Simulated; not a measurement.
**Li started midway between two neighbours in diamond Ge, 65 atoms, charge +1**

All numbers come from an electronic-structure code (PAW, plane waves, no spin–orbit coupling) at the single k point (¼, ¼, ¼) without its symmetry partners. The atoms were relaxed with PBEsol in a fixed cell; other functionals are single points on those atoms unless said otherwise. The valence top and gap of the host come from its small cell on a dense mesh, with the band extrema sought between the mesh points, lined up by the mean potential, PBEsol gap 0.00 eV, r²SCAN gap 0.35 eV. The charge correction uses an assumed dielectric constant of 16.0.

Relaxed structure:

```
Ge Li
1.0
    11.35118    0.00000    0.00000
     0.00000   11.35118    0.00000
     0.00000    0.00000   11.35118
Ge Li
64 1
Direct
  0.99957 0.00044 0.00019
  0.00471 0.00082 0.49689
  0.00443 0.49733 0.00056
  0.00142 0.49984 0.49951
  0.50118 0.00065 0.00068
  0.49962 0.00048 0.50022
  0.49951 0.50042 0.00038
  0.43501 0.42908 0.42941
  0.12549 0.12471 0.12498
  0.12029 0.12422 0.62838
  0.12046 0.62790 0.12447
  0.12357 0.62534 0.62566
  0.62379 0.12479 0.12485
  0.62543 0.12459 0.62503
  0.62551 0.62477 0.12486
  0.69012 0.69624 0.69593
  0.25280 0.24909 0.00247
  0.24674 0.24800 0.50809
  0.24601 0.75093 0.00087
  0.24751 0.75047 0.50002
  0.74926 0.24965 0.00292
  0.75467 0.24670 0.50156
  0.75064 0.74723 0.99822
  0.74918 0.75163 0.49551
  0.37427 0.37806 0.12688
  0.37570 0.37327 0.62967
  0.37559 0.87564 0.12228
  0.37044 0.87835 0.62371
  0.87909 0.37417 0.12424
  0.87758 0.37465 0.62522
  0.87214 0.87616 0.12264
  0.87816 0.87702 0.61714
  0.25288 0.00242 0.24896
  0.24579 0.00093 0.75122
  0.24692 0.50818 0.24830
  0.24735 0.49984 0.75060
  0.74943 0.00315 0.24912
  0.75064 0.99843 0.74732
  0.75452 0.50155 0.24699
  0.74856 0.49590 0.75101
  0.37437 0.12667 0.37798
  0.37554 0.12201 0.87618
  0.37634 0.62920 0.37397
  0.37062 0.62354 0.87809
  0.87931 0.12417 0.37401
  0.87209 0.12279 0.87633
  0.87765 0.62536 0.37450
  0.87787 0.61701 0.87675
  0.00262 0.25216 0.25175
  0.99681 0.24963 0.75374
  0.99699 0.75396 0.24908
  0.99419 0.74958 0.74936
  0.50078 0.25632 0.25591
  0.49959 0.24819 0.75275
  0.49977 0.75272 0.24826
  0.48651 0.74865 0.74835
  0.13082 0.37557 0.37589
  0.12796 0.37129 0.87607
  0.12817 0.87550 0.37148
  0.12247 0.87298 0.87345
  0.63872 0.37673 0.37712
  0.62514 0.37249 0.87682
  0.62541 0.87689 0.37243
  0.62403 0.86930 0.86970
  0.56298 0.56246 0.56251
```

Chemical potentials μ are those of reference phases of the elements at zero temperature by the same functional (the usual solids, diamond for C, grey Sn, and the molecules H2, N2, O2, F2, Cl2, Br2 and S8).

| functional | E(defect) − E(host) − Σ nμ + q·E_VBM (eV) | monopole (eV) | alignment (eV) | formation energy at E_F = VBM (eV) | moment (μB) | wall time, shared host |
| --- | --- | --- | --- | --- | --- | --- |
| PBEsol | 2.32 | 0.11 | 0.01 | 2.44 | 0 (no spin) | 13 s on NVIDIA H100 (relaxation) |

Q: Estimate the formation energy and moment that r²SCAN gives on these atoms.

A: 3.26 eV at E_F = VBM (3.14 eV before the monopole term 0.11 eV and the alignment 0.01 eV), moment 0 (no spin).

Q: How does the monopole term follow by hand for this cubic cell?

A: q²·α·e²/(4πε₀)/(2εL) with the Madelung constant α = 2.837 and e²/4πε₀ = 14.40 eV·Å: 1 × 2.837 × 14.40 / (2 × 16.0 × 11.351) = 0.11 eV.

r²SCAN one-electron levels near the gap (the ten most localised at most), from the host's valence top, not corrected for the charge's images:

| level (eV) | spin | filling | atoms sharing it | element of the atom with most weight |
| --- | --- | --- | --- | --- |
| -0.20 | both | 0.00 | 48.5 | spread |

The charge may sit partly in a band of the host, at the cell's one k point and not at the band edge; then the formation energy is too high and the charge correction doesn't apply as it stands.

The runs had no spin polarisation though PBEsol leaves holes or close levels at the Fermi level; a state of higher spin may be lower.

One k point and a cell of this size can leave errors of several tenths of an eV in such numbers.

Li stays between its two Ge neighbours, but only by driving them far apart along the bond axis, so the original Ge–Ge bond is essentially broken. Li⁺ has a closed 1s shell and no low-lying directional orbital with which to build a strong three-centre bond in its place. The lost covalent bond and the strain in the surrounding lattice therefore probably account for much of the formation energy, 2.44 eV with PBEsol and 3.26 eV with r²SCAN.

Lithium in germanium is well known as a fast-diffusing shallow donor that prefers the roomier tetrahedral interstitial site. These energies thus describe an unfavourable site and are no measure of lithium's solubility. The empty level is spread over much of the cell and lies close to the valence edge, so it supports neither a Li-centred state nor an assignment as donor or acceptor. Because a nearly symmetric start can relax to a saddle point, the structure isn't shown to be a local minimum.
